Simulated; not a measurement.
## Two states of FeAs

```
CELL_PARAMETERS angstrom
5.25145 2.62573 2.62573
2.62573 5.25145 2.62573
2.62573 2.62573 5.25145
ATOMIC_POSITIONS crystal
Fe 0.00000 0.00000 0.00000
Fe 0.50000 0.50000 0.50000
As 0.25000 0.25000 0.25000
As 0.75000 0.75000 0.75000
```

Single point with PBE, with U_eff = 4.42 eV on Fe d (all-electron-ortho-atomic projectors). Cutoff 420 eV, PAW datasets, 6×6×6 Γ-centred k mesh, fermi-dirac filling (width 0.1 eV).

State A: Fe1 up, Fe2 up (collinear spin). State B: Fe1 up, Fe2 down (collinear spin).

Which state is lower, and how do they differ?

State A is lower by 51.3 meV an atom at zero smearing; in free energy at this smearing B lies +48.0 meV an atom from A.

```json
{"state": "A", "free energy (meV/atom)": "0.0", "largest moment in a small sphere (μB)": "3.29", "net moment (μB/cell)": "6.21", "gap on mesh (eV)": "metal", "pressure (GPa)": "0.7", "largest force (eV/Å)": "0.20"}
{"state": "B", "free energy (meV/atom)": "48.0", "largest moment in a small sphere (μB)": "3.27", "net moment (μB/cell)": "0.00", "gap on mesh (eV)": "metal", "pressure (GPa)": "2.1", "largest force (eV/Å)": "0.00"}
```

Origin: a known structure type with other elements, at an estimated volume, so it need not be a known compound. Caveats: the state breaks the symmetry of the cell; the k mesh is coarse if the cell is a metal.

Of two timed runs behind this (inputs of 4 atoms), the shorter needed 78 s of wall time and the longer 2.9 min, on one thread (processor not recorded). The program was a development build.
